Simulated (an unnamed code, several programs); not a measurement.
CsBr (rocksalt), relaxed with PBE in the unnamed code (plane waves, PAW): the symmetry is Fm-3m (No. 225, cubic); a = 7.390 Å in the conventional setting, 50.46 Å³ an atom. Cs has 6 Br at 3.70 Å; Br has 6 Cs at 3.70 Å. The cell was then scaled with its shape and fractional coordinates held. No spin polarisation. The prototype was imposed, so other structures may be more stable.

```csv
V (Å³/atom),E (meV/atom)
47.430,6.66
50.458,0.00
51.971,1.37
53.485,5.19
```

**Question.** Pass a cubic E = c₀ + c₁u + c₂u² + c₃u³, with u = V − 50.836 Å³, through these points.

**Answer.** c₀ = 0.08, c₁ = +0.462, c₂ = 0.618, c₃ = -0.0247 (meV and Å³).

**Question.** Where is the minimum, and what bulk modulus follows?

**Answer.** dE/du = 0 at u = -0.366, so V₀ = 50.47 Å³. B = V₀ d²E/dV² = 50.47 × (2c₂ + 6c₃u) = 50.47 × 1.291 = 65 meV/Å³, and 1 meV/Å³ is 0.16022 GPa: 10 GPa. A third-order Birch-Murnaghan fit to all five points gives 50.46 Å³ and 10 GPa.

**Question.** Predict the energy and the pressure at the withheld volume, 48.944 Å³.

**Answer.** With u = -1.892: E ≈ 1.59 meV and P = −dE/dV ≈ +0.34 GPa. The run gives 1.56 meV and, from its stress, +0.34 GPa.

Cost: 5 of the runs behind this (PBE single point; inputs of 2 atoms) took 0.92 to 0.99 s of wall time each (median 0.96 s), on 2 threads of Arm Neoverse V1. Launch command: `dft run input.yaml --threads 2 --pin off --max-ram 2764MiB --backend cpu --events-out ev --progress --plain --runs-dir out`. The hosts were shared, so the times are rough. The unnamed code was a development build.
